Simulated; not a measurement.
Theory: DFT PBE, scalar-relativistic, plane waves, PAW, and for the lanthanide a 4f-in-core norm-conserving potential. Cutoff 660 eV, Γ-centred meshes of about 0.25 Å⁻¹ or finer for metals and 0.3 Å⁻¹ for insulators (2π included), Gaussian smearing. No spin polarisation.

Relaxed structures of PrBe3Si, with energies over the first row. Coordination counts Be or Pr atoms around Si (for each partner element, those within 1.25 times its shortest distance or 1.15 times the sum of covalent radii, where it is the nearest in units of that sum or under 1.3; a plus sign parts groups by distance over the sum of covalent radii).

```csv
#,form,sites,V (Å³/atom),coordination,ΔE (meV/atom)
1,I-4m2,"Pr 2a; Be 4e, 2c; Si 2d",14.5,Si 8+4,0
2,Amm2,"Pr 2b; Be 4d, 2b; Si 2a",15.1,Si 12,121
```

A further structure, relaxed alike:

```cif
data_structure
_symmetry_space_group_name_H-M 'I4mm'
_symmetry_Int_Tables_number 107
_cell_length_a 3.9422
_cell_length_b 3.9422
_cell_length_c 9.4585
_cell_angle_alpha 90.000
_cell_angle_beta 90.000
_cell_angle_gamma 90.000
_cell_volume 146.99
loop_
_atom_site_label
_atom_site_type_symbol
_atom_site_symmetry_multiplicity
_atom_site_Wyckoff_symbol
_atom_site_fract_x
_atom_site_fract_y
_atom_site_fract_z
_atom_site_occupancy
Pr1 Pr 2 a 0.00000 0.00000 0.02058 1
Be1 Be 2 a 0.00000 0.00000 0.39561 1
Be2 Be 4 b 0.50000 0.00000 0.27639 1
Si1 Si 2 a 0.50000 0.50000 0.14603 1
```

**Question.** Place it among the others.

**Answer.** It is the lowest, 21 meV/atom below row 1, with space group I4mm (No. 107) and 14.7 Å³/atom. Counting Be or Pr atoms around Si, this cell has Si 4+6 and row 1 has Si 8+4. Pr is surrounded by 12 Be at 3.03–3.12 Å, 4 Si at 3.03 Å, 1 Si at 3.54 Å, 1 Be at 3.55 Å and 4 Pr at 3.94 Å; around Be on a site of symmetry 4mm lie 4 Be at 2.27 Å, 1 Si at 2.37 Å and 4 Pr at 3.03 Å; Be on a site of symmetry 2mm is surrounded by 2 Be at 2.27 Å, 2 Si at 2.32 Å, 4 Be at 2.79 Å and 4 Pr at 3.04–3.12 Å; Si has 5 Be at 2.32–2.37 Å, 4 Pr at 3.03 Å and 1 Pr at 3.54 Å.

For metals, differences of a few meV/atom aren't resolved. With atoms moved at random, the further cell came back. Row 1 and row 2 had no clear such test and can be saddle points. Some structure types and database cells were kept out of the candidates from the start, so a known form may be missing.

The lanthanide is trivalent by construction, without f bands, f moments or other valences.

Wall time of the runs, where recorded: PBE cell relaxation (3 runs, 5 atoms), 2.5 to 3.5 min each on one thread; PBE phonon run, 4.4 min on 3 threads. They ran on Arm Neoverse V1. Launch command of the longest: `dft run input.yaml --threads 3 --pin off --max-ram 8448MiB --backend cpu --events-out ev --progress --plain --runs-dir out`. This isn't a like-for-like benchmark. The hosts were shared, and the program was a development build.
